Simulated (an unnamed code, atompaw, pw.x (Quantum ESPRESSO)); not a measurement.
# Equation-of-state test of one PAW (atompaw) potential (hydrogen (H))

```
Element                 : hydrogen (H)
Generator               : atompaw 4.2.0.5
Type                    : PAW
Functional              : PBE
Relativity              : scalar-relativistic
Frozen core             : none
Valence charge          : 1
Reference configuration : 1s1
Partial waves           : 1s (bound): rc 1.25 bohr; 1s channel at 0.15 Ry: rc 1.25 bohr; 2p channel at 0.4 Ry: rc 1.25 bohr; 2p channel at 1.4 Ry: rc 1.25 bohr
Local potential         : bessel scheme, radius 1.00 bohr
Core correction         : none
Augmentation charge     : gaussian compensation charge, radius 1.05 bohr; PAW radius 1.25 bohr; waves and projectors: custom rrkj vanderbiltortho
```

Crystal test: sc H in pw.x 7.5, no spin, 18³ k-points, Fermi–Dirac smearing 0.01 Ry, cutoffs 40/400 Ry. The reference is all-electron LAPW (unnamed code) with the same functional, mesh and smearing; V0 and B0 come from Birch–Murnaghan fits to the pressures at five volumes. Errors are pseudo minus all-electron; Δ is the rms difference of the E(V) curves that follow from these fits, minima aligned, over ±6 % about the mean V0. Mesh and smearing are coarse, so the numbers serve the comparison and aren't converged zero-temperature values; the lattice is a test structure that the element need not adopt.

```
V (Å³/atom)  P all-electron (GPa)  P pseudo (GPa)
      2.904                  6.98            7.20
      2.981                  3.90            4.10
      3.057                  1.13            1.32
      3.133                 -1.36           -1.19
      3.210                 -3.61           -3.45
```

All-electron: a0 = 1.457 Å (V0 = 3.09 Å³/atom), B0 = 101.5 GPa.

Pseudopotential: mean pressure error (GPa): +0.19; a0 (Å): 1.458; a0 error (%): +0.06; B0 error (%): -0.1; Δ (meV/atom): 0.1.

Task: At the middle volume, how do free energy and pressure move when the wave cutoff is lowered (ecutrho held at 400 Ry)?

Result:

```tsv
cutoff (Ry)	shift of F (meV/atom)	shift of P (GPa)
18	+44.0	-6.39
24	+11.8	-2.38
32	+1.4	-0.38
```

The run at the middle volume (220 k-points, 5 iterations) took about 2.2 s on one core of a shared host (Intel(R) Xeon(R) Platinum 8559C, 192 threads, 1488 GiB, load 96).
